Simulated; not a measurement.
An input:

```yaml
crystal:
  lattice:
    - [0.0, 1.7491897495, 1.7491897495]
    - [1.7491897495, 0.0, 1.7491897495]
    - [1.7491897495, 1.7491897495, 0.0]
  atoms:
    - { symbol: Mn, position: [0.0, 0.0, 0.0] }
hamiltonian:
  xc: blyp
  pseudopotentials:
    kind: paw
    paw:
      Mn: "pseudopotentials/Mn.paw"
basis:
  ecutwfc: 420
  fft_grid_basis: typed
kpoints:
  mp_grid: { grid: [25, 25, 25], shift: [0, 0, 0] }
magnetization:
  spin_polarized: false
scf:
  occupations: { method: fermi_dirac, width: 0.1 }
output:
  stress: true
```

Terminal output

```
Engine: dft, aarch64-unknown-linux-gnu
Pseudopotentials: kind: paw
Pseudopotential: Mn, paw, valence charge 15, recommended cutoff 420 eV (normal) 
Functional definition: BLYP
  parameter beta = 0.0042
  parameter a = 0.04918
  parameter b = 0.132
  parameter c = 0.2533
  parameter d = 0.349
  exchange = b88_x(beta = beta)
  correlation = lyp_c(a = a, b = b, c = c, d = d)
Crystal: 1 atoms, lattice volume = 10.704 Å³
Basis set: ecut = 420 eV, 181 PW (Γ), exchange–correlation on 36×36×36 points (8 copies of the dense FFT grid, shifted against one another)
Bands: 12, of which v1, the nominal top of the filled ones, is band 8 counted from 1 (7 counted from 0)
Symmetry: 48 space group operations
Space group: Fm-3m (ITA 225), of the structure as read, at distance tolerance 2.2e-5 Å
k-points: 455 of 15625
Non-local potential: Mn, projectors of the file, l = 0: 3, l = 1: 2, l = 2: 3, l = 3: 1
PAW form: soft (Blöchl's): semilocal exchange-correlation on the pseudo side does not see the compensation charge
PAW frozen core: Mn, regenerated for the run's functional, and the local potential with it (the file was generated under x = pbe(κ = 0.804, μ = 0.2195149727645171), c = pbe(β = 0.06672455060314922))
PAW one-centre angular grid: Mn, 590 points (default); XC on 64 Gauss nodes
Initial density: superposition of atomic densities (neutral atoms: chi_scale 0, normalization atom), corrected by the library's trained network
Initial wavefunctions: pseudopotential atomic-orbital guess
Functional: x = b88, c = lyp
SCF iter   1: F=—  HF=-3906.013349 eV  |F-HF|=—  |Δ(HF+E_count)|=         —  Δρ=2.74e-2  dr2=5.65e-2  ethr=1.77e-3  ⟨swp⟩=4.5  Hψ=26661  notcnv=0
SCF iter   2: F=—  HF=-3906.008756 eV  |F-HF|=—  |Δ(HF+E_count)|=   4.59e-3  Δρ=2.14e-2  dr2=2.69e-2  ethr=3.77e-4  ⟨swp⟩=2.9  Hψ=13775  notcnv=0
SCF iter   3: F=—  HF=-3906.001122 eV  |F-HF|=—  |Δ(HF+E_count)|=   7.63e-3  Δρ=4.35e-3  dr2=6.46e-4  ethr=1.79e-4  ⟨swp⟩=2.5  Hψ=9583  notcnv=0
SCF iter   4: F=—  HF=-3906.001185 eV  |F-HF|=—  |Δ(HF+E_count)|=   6.24e-5  Δρ=2.96e-4  dr2=1.55e-6  ethr=4.31e-6  ⟨swp⟩=1.7  Hψ=6997  notcnv=0
SCF iter   5: F=—  HF=-3906.001187 eV  |F-HF|=—  |Δ(HF+E_count)|=   2.82e-6  Δρ=6.72e-5  dr2=2.35e-7  ethr=1.03e-8  ⟨swp⟩=2.1  Hψ=8457  notcnv=0
SCF iter   6: F=-3906.001187 eV  HF=-3906.001187 eV  |F-HF|=6.05e-10  |Δ(HF+E_count)|=   5.93e-9  Δρ=3.91e-6  dr2=9.95e-10  ethr=6.67e-10  ⟨swp⟩=4.1  Hψ=17893  notcnv=0
SCF 1 converged in 6 iterations: F = -3906.001187 eV  dr2 = 9.95e-10
SCF converged after 6 iterations
Free energy (F): -3906.001187 eV
Harris-Foulkes:  -3906.001187 eV  (|F-HF|=6.05e-10)
Internal energy: -3905.951483 eV  (E = F + TS)
E sigma→0 (E₀):  -3905.976335 eV
Entropy (-TS):   -0.049704 eV (-49.704 meV/atom)
Fermi energy:    20.896580 eV
--- Per-component energies (eV) ---
  E_band       = -147.800544
  E_kinetic    = 309.408176
  E_local      = -1561.684013  (includes V_loc(G=0)·N_el)
  E_nonlocal   = 236.332105
  E_hartree    = 653.367299
  E_xc         = -114.017406
  E_vxc        = -145.808800  (∫ρ·V_xc dr)
  E_paw        = -1306.303122  (= ΣΔE_a)
  E_vpaw       = -292.781076  (= ΣTr[D̂ρ^β])
  E_aug_tail   = -0.000009  (compensation charges beyond the density's cutoff)
  E_ewald      = -2123.066895
  E_core_change = 0.012382  (= ΣΔE_core)
  E_smearing   = -0.049704  (= −TS)
  E_closure    = 0.000000  (closes the sum)
  Σ components = -3906.001187   (vs F -3906.001187, Δ=0.00e0)
--- Stress (GPa, compression-positive) ---
       11.251598       0.000000      -0.000000
        0.000000      11.251598       0.000000
        0.000000       0.000000      11.251598
  P = ⅓ Tr σ = 11.2516 GPa (112.516 kbar)
```

Run time: the BLYP equation of state behind this took 3.5 s of wall time on 2 threads (processor not recorded). The program was a development build.
